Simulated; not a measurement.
Method: DFT PBE, scalar-relativistic, plane waves, PAW. All cells share a 420 eV cutoff and Γ-centred k meshes spaced at most about 0.3 Å⁻¹ (2π included). No spin polarisation.

Each guess is relaxed in cell and atoms at zero pressure, on a coarse mesh first where it starts far from rest and then on a converged one. The steps can't lower the symmetry of the start, but it can rise. Energies are static (0 K, no zero-point motion).

Two unrelaxed guesses for Be3Zn2O5:

A.

```cif
data_structure
_symmetry_space_group_name_H-M 'R-3m:H'
_symmetry_Int_Tables_number 166
_cell_length_a 3.0095
_cell_length_b 3.0095
_cell_length_c 36.8583
_cell_angle_alpha 90.000
_cell_angle_beta 90.000
_cell_angle_gamma 120.000
_cell_volume 289.10
loop_
_atom_site_label
_atom_site_type_symbol
_atom_site_symmetry_multiplicity
_atom_site_Wyckoff_symbol
_atom_site_fract_x
_atom_site_fract_y
_atom_site_fract_z
_atom_site_occupancy
Be1 Be 6 c 0.00000 0.00000 0.70000 1
Be2 Be 3 b 0.66667 0.33333 0.83333 1
Zn1 Zn 6 c 0.33333 0.66667 0.76667 1
O1 O 6 c 0.66667 0.33333 0.73333 1
O2 O 3 a 0.00000 0.00000 0.00000 1
O3 O 6 c 0.33333 0.66667 0.86667 1
```

B.

```cif
data_structure
_symmetry_space_group_name_H-M 'R-3m:H'
_symmetry_Int_Tables_number 166
_cell_length_a 3.0095
_cell_length_b 3.0095
_cell_length_c 36.8583
_cell_angle_alpha 90.000
_cell_angle_beta 90.000
_cell_angle_gamma 120.000
_cell_volume 289.10
loop_
_atom_site_label
_atom_site_type_symbol
_atom_site_symmetry_multiplicity
_atom_site_Wyckoff_symbol
_atom_site_fract_x
_atom_site_fract_y
_atom_site_fract_z
_atom_site_occupancy
Be1 Be 6 c 0.66667 0.33333 0.73333 1
Be2 Be 3 a 0.00000 0.00000 0.00000 1
Zn1 Zn 6 c 0.33333 0.66667 0.86667 1
O1 O 3 b 0.66667 0.33333 0.83333 1
O2 O 6 c 0.33333 0.66667 0.76667 1
O3 O 6 c 0.00000 0.00000 0.70000 1
```

Question: Do they relax into the same structure? If not, which is lower?

Answer: No. A ends lower, by 5 meV/atom. A: R-3m at 9.6 Å³/atom → R-3m at 7.7 Å³/atom; B: R-3m at 9.6 Å³/atom → R-3m at 7.7 Å³/atom. Counting O atoms around Be and Zn (those within 1.25 times the shortest such distance or 1.15 times the sum of covalent radii, 1.27 where that leaves under three), the end of A and the end of B both have Be 6, Zn 6. End of A. Conventional cell: a = 2.755 Å, c = 35.004 Å. Be on a site of symmetry 3m has 6 O at 1.88–1.90 Å; Zn has 6 O at 2.11 Å; around O on a site of symmetry 3m lie 3 Be at 1.88 Å and 3 Zn at 2.11 Å; 3 more sites not described. End of B. Conventional cell: a = 2.756 Å, c = 35.010 Å. Be on a site of symmetry 3m has 6 O at 1.88–1.91 Å; Zn is surrounded by 6 O at 2.09–2.11 Å; around O on a site of symmetry -3m lie 6 Zn at 2.09 Å; 3 more sites not described.

Ends held by symmetry can be saddle points. Neither end is the lowest form computed: that has Be and Zn ordered on rock salt sites, space group I4/mmm (No. 139) and lies 5 meV/atom below the better end. Some candidate types were left out of the draw beforehand, so a known form may be missing.
